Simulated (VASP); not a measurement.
# BeTe in VASP 6.6.1, single-point calculation

INCAR

```
IBRION = -1
LWAVE = .FALSE.
NELM = 98
NSW = 0
METAGGA = MS2
ENCUT = 520
LREAL = .FALSE.
PREC = Accurate
NBANDS = 11
ISIF = 2
LCHARG = .FALSE.
EDIFF = 1E-7
SIGMA = 0.02
LASPH = .TRUE.
ISMEAR = -1
```

KPOINTS

```
KPOINTS created by Atomic Simulation Environment
0
Gamma
6 6 6
0 0 0
```

POSCAR

```
Be Te
 1.0000000000000000
     3.4260000000000002   -0.0092000000000000    0.0342000000000000
    -0.0092000000000000    3.3694000000000002   -0.0769000000000000
     0.0342000000000000   -0.0769000000000000    3.4289000000000001
 Be  Te
   1   1
Cartesian
  3.4075278800000004 -0.0525700000000000  3.4453643999999999
  1.7137573799999999  1.5992647900000001  1.7073142600000000
```

The recommended PBE PAW datasets give the neutral cell 8 valence electrons.

Command

```
mpirun -np 1 vasp_std
```

**Question.** How does this run end, and what does it give?

**Answer.** It converged. Results: gap between bands v and c on the k mesh -2.61 eV (bands overlap: a metal); least direct gap on the k mesh 0.08 eV; pressure -5.2 GPa; largest force 0.08 eV/Å. Band v is the last that the valence electrons fill when counted band by band, and c is the next.

OSZICAR

```
N       E                     dE             d eps       ncg     rms          rms(c)
DAV:   1     0.135251347322E+02    0.13525E+02   -0.32463E+03  2464   0.575E+02
DAV:   2    -0.782466538649E+01   -0.21350E+02   -0.20553E+02  3344   0.876E+01
DAV:   3    -0.863186143572E+01   -0.80720E+00   -0.79342E+00  3132   0.170E+01
DAV:   4    -0.863688813673E+01   -0.50267E-02   -0.50258E-02  3085   0.172E+00
DAV:   5    -0.863694096714E+01   -0.52830E-04   -0.52830E-04  2940   0.174E-01    0.881E+00
DAV:   6    -0.241279651676E+01    0.62241E+01   -0.27467E+00  2470   0.117E+01    0.416E+00
DAV:   7    -0.241144769900E+01    0.13488E-02   -0.53001E-02  3047   0.133E+00    0.203E+00
DAV:   8    -0.241177518662E+01   -0.32749E-03   -0.34267E-03  3057   0.380E-01    0.463E-01
DAV:   9    -0.241148834620E+01    0.28684E-03   -0.87823E-04  2932   0.120E-01    0.116E-01
DAV:  10    -0.241149409944E+01   -0.57532E-05   -0.81296E-05  3015   0.486E-02    0.822E-02
DAV:  11    -0.241149699086E+01   -0.28914E-05   -0.81167E-06  2887   0.173E-02    0.860E-03
DAV:  12    -0.241149680658E+01    0.18428E-06   -0.43041E-07  3016   0.424E-03    0.150E-03
DAV:  13    -0.241149667986E+01    0.12672E-06   -0.55666E-08  1958   0.139E-03    0.399E-04
DAV:  14    -0.241149665889E+01    0.20969E-07   -0.11059E-08  1751   0.909E-04
   1 F= -.24114967E+01 E0= -.24105612E+01  d E =-.187086E-02
```

On sound settings PBE gives a gap of -2.54 eV on its mesh and a pressure of -2.2 GPa for the intended cell.

Time and hardware: the VASP run behind this (2 atoms in its input) needed 2.1 min of wall time on one MPI rank of Intel Xeon Platinum 8488C. The host was shared with other jobs, which can slow a run.
